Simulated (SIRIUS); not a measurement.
# SiS2 (I4/mmm) in SIRIUS: reference runs

Aim: a first look at SiS2 with PBE, on the cell as given and on a disturbed one.

All numbers are computed with SIRIUS 7.10.0; they aren't measurements. Logs are shortened: lines on timing, memory, paths and dates and some standing lists are left out, and cuts for length are marked. The log counts tension as positive stress, the text compression.

**1. Starting point**

It takes space group I4/mmm (No. 139, tetragonal). Conventional cell: a = 3.575 Å, b = 3.575 Å, c = 10.292 Å, α = 90.00°, β = 90.00°, γ = 90.00°. Si (site symmetry 4/mmm) is surrounded by 8 S at 2.74 Å. S (site symmetry 4mm) has 1 S at 2.10 Å as nearest neighbours.

The cell was built by a generator and needn't be a form met in nature.

**2. Single point, PBE**

Input file sirius.json:

```json
{
  "control": {
    "processing_unit": "cpu",
    "verbosity": 2,
    "num_bands_to_print": 15,
    "print_forces": true,
    "print_stress": true
  },
  "parameters": {
    "electronic_structure_method": "pseudopotential",
    "xc_functionals": ["XC_GGA_X_PBE", "XC_GGA_C_PBE"],
    "gk_cutoff": 7.3,
    "pw_cutoff": 14.6,
    "ngridk": [10, 10, 10],
    "shiftk": [0, 0, 0],
    "smearing": "fermi_dirac",
    "smearing_width": 0.0018374661,
    "num_bands": 15,
    "num_mag_dims": 0,
    "num_dft_iter": 100,
    "energy_tol": 1e-08,
    "density_tol": 1e-06
  },
  "iterative_solver": {
    "type": "davidson",
    "min_tolerance": 1e-09,
    "tolerance_scale": [0.1, 0.25]
  },
  "mixer": {
    "type": "anderson",
    "beta": 0.7,
    "max_history": 8
  },
  "settings": {
    "tol_ne": 1e-10,
    "pseudo_grid_cutoff": 6.5
  },
  "unit_cell": {
    "lattice_vectors": [
      [-3.378168906687, 3.378168906687, 9.724965274333],
      [3.378168906687, -3.378168906687, 9.724965274333],
      [3.378168906687, 3.378168906687, -9.724965274333]
    ],
    "atom_coordinate_units": "lattice",
    "atom_types": ["Si", "S"],
    "atom_files": {
      "S": "S.json",
      "Si": "Si.json"
    },
    "atoms": {
      "Si": [
        [0.0, 0.0, 0.0]
      ],
      "S": [
        [0.60217, 0.60217, 0.0],
        [0.39783, 0.39783, 0.0]
      ]
    }
  }
}
```

Potentials or basis: PseudoDojo 0.4.1 PBE standard (scalar relativistic).

Run with:

```bash
> upf_to_json S.upf
> upf_to_json Si.upf
> OMP_NUM_THREADS=1 sirius.scf --input=sirius.json --output=out.json --task=0
```

The log of the run:

```text
[info] SIRIUS version : 7.10.0
[info] number of MPI ranks           : 1
[info] MPI grid                      : 1 1
[info] maximum number of OMP threads : 1
[fft] FFT context for density and potential
[fft] =====================================
[fft]   comm size                             : 1
[fft]   plane wave cutoff                     : 14.6
[fft]   grid size                             : 54 54 54   total : 157464
[fft]   grid limits                           : -26 27   -26 27   -26 27
[fft]   number of G-vectors within the cutoff : 11671
[fft]   local number of G-vectors             : 11671
[fft]   number of G-shells                    : 1735
[fft] FFT context for coarse grid
[fft] =====================================
[fft]   comm size                             : 1
[fft]   plane wave cutoff                     : 14.6
[fft]   grid size                             : 54 54 54   total : 157464
[fft]   grid limits                           : -26 27   -26 27   -26 27
[fft]   number of G-vectors within the cutoff : 11671
[fft]   local number of G-vectors             : 11671
[fft]   number of G-shells                    : 1735
[unit cell] lattice vectors
[unit cell]   a1 :      -3.3781689067      3.3781689067      9.7249652743
[unit cell]   a2 :       3.3781689067     -3.3781689067      9.7249652743
[unit cell]   a3 :       3.3781689067      3.3781689067     -9.7249652743
[unit cell] reciprocal lattice vectors
[unit cell]   b1 :       0.0000000000      0.9299690869      0.3230440999
[unit cell]   b2 :       0.9299690869      0.0000000000      0.3230440999
[unit cell]   b3 :       0.9299690869      0.9299690869      0.0000000000
[unit cell] unit cell volume :       443.92619365 [a.u.^3]
[unit cell] 1/sqrt(omega)    :         0.04746184
[unit cell] MT volume        :         0.00000000 ( 0.00%)
[unit cell] IT volume        :       443.92619365 (100.00%)
[unit cell] number of atom types : 2
[unit cell] type id : 0 symbol : Si mt_radius :  15.090000 num_atoms : 1
[unit cell] type id : 1 symbol :  S mt_radius :  11.450000 num_atoms : 2
[unit cell] total number of atoms : 3
[unit cell] number of symmetry classes : 2
[unit cell] number of PAW atoms : 0
[unit cell] atom id  type id  class id             position                      vector_field
[unit cell] ------------------------------------------------------------------------------------------
[unit cell]      0        0        0      0.00000   0.00000   0.00000      0.00000   0.00000   0.00000
[unit cell]      1        1        1      0.60217   0.60217   0.00000      0.00000   0.00000   0.00000
[unit cell]      2        1        1      0.39783   0.39783   0.00000      0.00000   0.00000   0.00000
[unit cell] atom id         position (Cartesian, a.u.)
[unit cell] ---------------------------------------------
[unit cell]      0       0.000000    0.000000    0.000000
[unit cell]      1      -0.000000    0.000000   11.712165
[unit cell]      2       0.000000   -0.000000    7.737766
[unit cell] class id : 0 atom id : 0
[unit cell] class id : 1 atom id : 1 2
[unit cell] minimum bond length:     3.974399
[unit cell] total number of pseudo wave-functions: 12
[sym] space group number   : 139
[sym] international symbol : I4/mmm
[sym] Hall symbol          : -I 4 2
[sym] space group transformation matrix :
[sym]  -0.5000  0.5000  0.5000
[sym]   0.5000 -0.5000  0.5000
[sym]   0.5000  0.5000 -0.5000
[sym] space group origin shift :
[sym]   0.0000  0.0000  0.0000
[... 273 lines left out ...]
[find] Hartree energy of density residual : 2.622930971421e-11
[find] bands are converged : false
[find] iterative solver converged : false
[find] +------------------------------+
[find] | SCF iteration  10 out of 100|
[find] +------------------------------+
[diagonalize] iterative solver tolerance (occupied, empty): 1.91723e-09 1.91723e-09
[diagonalize] average number of iterations: 3.97059
[diagonalize] Lowest band energies
[diagonalize] ik:    0   -0.393876   -0.215153   -0.014507    0.012986    0.051090    0.051090    0.177148    0.177148    0.222433    0.321211    0.355968    0.397515    0.397515    0.464532    0.518579
[diagonalize] ik:    1   -0.391704   -0.214235   -0.019157   -0.010308    0.053501    0.078780    0.153227    0.179137    0.243046    0.330767    0.352049    0.375025    0.388429    0.460997    0.494610
[diagonalize] ik:    2   -0.385679   -0.211718   -0.061344   -0.002631    0.060330    0.113813    0.118413    0.184569    0.268659    0.326417    0.333180    0.345157    0.400325    0.448337    0.513897
[diagonalize] ik:    3   -0.377410   -0.208374   -0.098605    0.007856    0.070118    0.089107    0.147097    0.191783    0.277014    0.293656    0.294378    0.345189    0.428455    0.459302    0.518904
[diagonalize] ik:    4   -0.369850   -0.205495   -0.124289    0.015341    0.072716    0.079647    0.179411    0.198061    0.249745    0.265274    0.277260    0.360241    0.411101    0.500823    0.518601
[diagonalize] ...
[diagonalize] ik:   97   -0.382831   -0.225442   -0.064675    0.035135    0.057051    0.110979    0.129855    0.194743    0.242844    0.312596    0.326239    0.335412    0.390551    0.440684    0.505906
[diagonalize] ik:   98   -0.386367   -0.228984   -0.034718    0.033260    0.035825    0.103915    0.160088    0.181959    0.237643    0.294944    0.335986    0.338398    0.397239    0.460401    0.526007
[diagonalize] ik:   99   -0.388415   -0.230521   -0.023292    0.034014    0.049784    0.076282    0.167407    0.191203    0.236189    0.279458    0.325174    0.374575    0.382762    0.484205    0.507242
[diagonalize] ik:  100   -0.390675   -0.231294    0.003560    0.035381    0.047466    0.047466    0.189006    0.189006    0.235683    0.261359    0.314589    0.393517    0.393517    0.518334    0.521897
[diagonalize] ik:  101   -0.390319   -0.232858    0.003615    0.040522    0.047106    0.047106    0.190300    0.190300    0.232142    0.258665    0.313955    0.392977    0.392977    0.511810    0.522265
[find] Charges and magnetic moments
[find] --------------------------------------------------------------------------------
[find] total charge          : 16.000000
[find] Energy
[find] --------------------------------------------------------------------------------
[find] valence_eval_sum               :      -0.46618536
[find] <rho|V^{XC}>                   :      -7.56332379
[find] <rho|E^{XC}>                   :      -7.79449230
[find] <mag|B^{XC}>                   :       0.00000000
[find] <rho|V^{H}>                    :       8.33494938
[find] one-electron contribution      :      -1.23781095 (Ha),      -2.47562190 (Ry)
[find] hartree contribution           :       4.16747469
[find] xc contribution                :      -7.79449230
[find] ewald contribution             :     -21.39898103
[find] PAW contribution               :       0.00000000
[find] smearing (-TS)                 :      -0.00006687
[find] SCF correction                 :      -0.00000463
[find] Total energy                   :     -26.26381422 (Ha),     -52.52762843 (Ry)
[find] Free energy (E-TS)             :     -26.26388108 (Ha),     -52.52776217 (Ry)
[find] band gap (eV)                  :       0.01436614
[find] Efermi                         :       0.21207945
[find] iteration : 10, RMS : 3.015688558974e-07, energy difference : -9.939107314949e-10
[find] Hartree energy of density residual : 1.160073521153e-11
[find] bands are converged : false
[find] iterative solver converged : true
[find] converged after 11 SCF iterations!
[find] Charges and magnetic moments
[find] --------------------------------------------------------------------------------
[find] total charge          : 16.000000
[find] Energy
[find] --------------------------------------------------------------------------------
[find] valence_eval_sum               :      -0.46618536
[find] <rho|V^{XC}>                   :      -7.56332379
[find] <rho|E^{XC}>                   :      -7.79449230
[find] <mag|B^{XC}>                   :       0.00000000
[find] <rho|V^{H}>                    :       8.33494938
[find] one-electron contribution      :      -1.23781095 (Ha),      -2.47562190 (Ry)
[find] hartree contribution           :       4.16747469
[find] xc contribution                :      -7.79449230
[find] ewald contribution             :     -21.39898103
[find] PAW contribution               :       0.00000000
[find] smearing (-TS)                 :      -0.00006687
[find] SCF correction                 :      -0.00000463
[find] Total energy                   :     -26.26381422 (Ha),     -52.52762843 (Ry)
[find] Free energy (E-TS)             :     -26.26388108 (Ha),     -52.52776217 (Ry)
[find] band gap (eV)                  :       0.01436614
[find] Efermi                         :       0.21207945
[ground_state] === stress tensor components [kbar] ===
[ground_state] === stress_kin ===
[ground_state] -4158.161451    0.000000   -0.000000
[ground_state]     0.000000-4158.161451   -0.000000
[ground_state]    -0.000000   -0.000000-3719.149917
[ground_state] === stress_har ===
[ground_state] -1422.666411    0.000000   -0.000000
[ground_state]     0.000000-1422.666411   -0.000000
[ground_state]    -0.000000   -0.000000   83.357426
[ground_state] === stress_ewald ===
[ground_state]  4140.856039   -0.000000    0.000000
[ground_state]    -0.000000 4140.856039    0.000000
[ground_state]     0.000000    0.000000 5900.367840
[ground_state] === stress_vloc ===
[ground_state]  3354.135499   -0.000000    0.000000
[ground_state]    -0.000000 3354.135499    0.000000
[ground_state]     0.000000    0.000000 -482.853910
[ground_state] === stress_xc ===
[ground_state]  -114.533883    0.000000   -0.000000
[ground_state]     0.000000 -114.533883   -0.000000
[ground_state]    -0.000000   -0.000000 -104.224479
[ground_state] === stress_core ===
[ground_state]  1513.445176   -0.000000    0.000000
[ground_state]    -0.000000 1513.445176    0.000000
[ground_state]     0.000000    0.000000 1500.520855
[ground_state] === stress_nonloc ===
[ground_state] -3312.674445    0.000000   -0.000000
[ground_state]     0.000000-3312.674445   -0.000000
[ground_state]    -0.000000   -0.000000-3178.065186
[ground_state] === stress_us_nl ===
[ground_state] -3312.674445    0.000000   -0.000000
[ground_state]     0.000000-3312.674445   -0.000000
[ground_state]    -0.000000   -0.000000-3178.065186
[ground_state] === stress_total ===
[ground_state]     0.400524    0.000000    0.000000
[ground_state]     0.000000    0.400524    0.000000
[ground_state]     0.000000    0.000000   -0.047370
[ground_state] ==== total Forces in Ha/bohr =====
[ground_state] atom:    0, force:       0.0000000      0.0000000      0.0000000
[ground_state] atom:    1, force:      -0.0000000      0.0000000      0.0000632
[ground_state] atom:    2, force:       0.0000000     -0.0000000     -0.0000632
[ground_state] ==== ultrasoft contribution from Qij =====
[ground_state] atom:    0, force:       0.0000000      0.0000000      0.0000000
[ground_state] atom:    1, force:       0.0000000      0.0000000      0.0000000
[ground_state] atom:    2, force:       0.0000000      0.0000000      0.0000000
[ground_state] ==== non-local contribution from Beta-projector =====
[ground_state] atom:    0, force:       0.0000000      0.0000000      0.0000000
[ground_state] atom:    1, force:      -0.0000000      0.0000000     -0.1697279
[ground_state] atom:    2, force:       0.0000000     -0.0000000      0.1697279
[ground_state] ==== contribution from local potential =====
[ground_state] atom:    0, force:       0.0000000      0.0000000      0.0000000
[ground_state] atom:    1, force:       0.0000000     -0.0000000     -2.2481500
[ground_state] atom:    2, force:       0.0000000      0.0000000      2.2481500
[ground_state] ==== contribution from core density =====
[ground_state] atom:    0, force:       0.0000000      0.0000000      0.0000000
[ground_state] atom:    1, force:      -0.0000000     -0.0000000      0.0063627
[ground_state] atom:    2, force:      -0.0000000      0.0000000     -0.0063627
[ground_state] ==== Ewald forces from ions =====
[ground_state] atom:    0, force:       0.0000000      0.0000000      0.0000000
[ground_state] atom:    1, force:       0.0000000      0.0000000      2.4115806
[ground_state] atom:    2, force:      -0.0000000     -0.0000000     -2.4115806
[~DFT_ground_state] local op. applied: 44569
[~DFT_ground_state] evp. work count: 12825.6
[~DFT_ground_state] number of iterative solver steps: 5125
```

It took 2.9 min on 1 thread of Arm Neoverse V1, shared host; peak memory 0.77 GiB.

What came out:

```yaml
Free_energy: -714.6766 eV
Pressure: 0.0 GPa
Largest_force: 0.003 eV/Å
Band_gap_on_the_k_mesh: 0.01 eV
```

Forces on the atoms (eV/Å):
```
Si   0.000  0.000  0.000
S    0.000  0.000  0.003
S    0.000  0.000 -0.003
```

A k mesh can miss the band edges. As with any semilocal functional, this PBE gap is likely too small.

[end of part 1 of 2]
